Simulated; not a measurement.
## Formation energy of GdNi₃ (AuCu3-type structure)

Method: PBE, scalar-relativistic; collinear spin; PAW, 420 eV, Γ-centred 8×8×8 mesh, 0.05 eV Gaussian smearing; PAW files: the program's generated set soft_2.

The start was a prototype's sites filled with these elements. The Crystallography Open Database lists the compound in space group R-3m, so this is a trial structure.

Symmetry: Pm-3m, No. 221, cubic system. Conventional cell: a = 3.878 Å, b = 3.878 Å, c = 3.878 Å, α = 90.00°, β = 90.00°, γ = 90.00°. Gd (site symmetry m-3m) has 12 Ni at 2.74 Å as nearest neighbours. Around Ni (site symmetry 4/mmm) lie 4 Gd at 2.74 Å and 8 Ni at 2.74 Å. (Shells end 15 % past the nearest neighbour.)

The elements were computed in their standard states with the same datasets, cutoff and functional. The compound's run is ferromagnetic, with site spin moments Gd 6.87; Ni 0.13 μB. Absolute energies hang on the potentials; compare differences alone.

Energy of the relaxed cell (4 atoms, smearing extrapolated to zero): -26852.167 eV. Elements, in eV/atom: Gd -9332.227, Ni -5839.721.

Task: What is the formation energy?

Result: [-26852.167 − (1 × -9332.227 + 3 × -5839.721)] / 4 = -0.19 eV/atom, or -19 kJ per mole of atoms.

The value is for 0 K, without zero-point energy. A negative value shows stability against the elements alone, not against other compounds or structures.

Without a U the 4f levels of Gd lie too near the Fermi level, so their share of the states there, and what hangs on it, is overstated. No spin–orbit coupling, a notable omission for heavy elements. The run wasn't fully tested for a lower electronic state. Site moments are of spin, integrated over atomic spheres.

Run time: the run behind this (4 atoms in its input, 2 SCF iterations) needed 37 s of wall time on 2 threads of Arm Neoverse V2, with a peak memory of 0.6 GiB. Command: `dft run input.yaml --threads 2 --pin off --max-ram 2662MiB --backend cpu --events-out ev --progress --plain --runs-dir out`. The host was shared with other jobs. The program was a development build.
